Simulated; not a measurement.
The calculation used DFT PBE, scalar-relativistic, plane waves, PAW. Settings: cutoff 420 eV, Γ-centred meshes spaced at most about 0.3 Å⁻¹, and about 0.25 Å⁻¹ or finer for metals (2π included), Gaussian smearing. No spin polarisation.

All energies are static (0 K, no zero-point motion).

Task: Order these relaxed structures of La2ZrO4 by energy, lowest first, with the energy over the lowest of them.
A. Space group I4/mmm (No. 139), tetragonal, a = 4.159 Å, c = 12.760 Å. La is surrounded by 1 O at 2.28 Å, 8 O at 2.85–2.95 Å and 4 Zr at 3.52 Å; Zr has 6 O at 2.08–2.16 Å and 8 La at 3.52 Å; around O on a site of symmetry 4mm lie 1 Zr at 2.16 Å, 1 La at 2.28 Å and 4 La at 2.95 Å; O on a site of symmetry mmm is surrounded by 2 Zr at 2.08 Å and 4 La at 2.85 Å.
B. Space group Amm2 (No. 38), orthorhombic, a = 3.943 Å, b = 3.240 Å, c = 17.481 Å. Around La on its first site lie 2 O at 2.44 Å, 4 O at 2.65 Å, 2 La at 3.24 Å and 1 Zr at 3.38 Å; La on its second site has 6 O at 2.52–2.55 Å, 2 O at 2.81 Å, 2 La at 3.24 Å and 4 Zr at 3.48 Å; around Zr lie 2 O at 2.02 Å, 3 O at 2.25–2.30 Å, 2 Zr at 3.24 Å and 5 La at 3.38–3.48 Å; O on its first site is surrounded by 1 Zr at 2.30 Å, 4 La at 2.55 Å, 2 O at 2.71 Å, 2 O at 3.07 Å and 2 O at 3.24 Å; 3 more sites not described.
C. Space group I4/mmm (No. 139), tetragonal, a = 4.155 Å, c = 13.958 Å. Around La lie 4 O at 2.39 Å, 4 O at 3.10 Å and 4 Zr at 3.74 Å; Zr has 4 O at 2.08 Å and 8 La at 3.74 Å; O on a site of symmetry mmm is surrounded by 2 Zr at 2.08 Å; around O on a site of symmetry -4m2 lie 4 La at 2.39 Å.
D. Space group Cmce (No. 64), orthorhombic, a = 5.586 Å, b = 13.206 Å, c = 5.949 Å. La is surrounded by 4 O at 2.45–2.61 Å, 2 O at 2.83 Å, 2 O at 3.30 Å, 4 Zr at 3.50–3.67 Å, 1 O at 3.50 Å and 4 La at 3.68–3.82 Å; Zr is surrounded by 6 O at 2.10–2.15 Å and 8 La at 3.50–3.67 Å; O on a site of symmetry 2 is surrounded by 2 Zr at 2.10 Å and 2 La at 2.61 Å; O on a site of symmetry m has 1 Zr at 2.15 Å, 2 La at 2.45–2.47 Å and 2 La at 2.83 Å.

Result: C (0 meV/atom), D (65 meV/atom), A (114 meV/atom), B (146 meV/atom). Counting O atoms around La and Zr (those within 1.25 times the shortest such distance or 1.15 times the sum of covalent radii; a plus sign parts nearer from farther groups; a slash parts the counts of unlike sites): C has La 4+4, Zr 4; D has La 6, Zr 6; A has La 1+8, Zr 6; B has La 6/6+2, Zr 2+3. All come from invented guesses. The lowest form computed isn't among them: it has space group Pbam (No. 55), 15.3 Å³/atom and lies 10 meV/atom below the best shown.

Cells relaxed within their symmetry can be saddle points. Some structure types and database cells were kept out of the candidates from the start, so a known form may be missing.
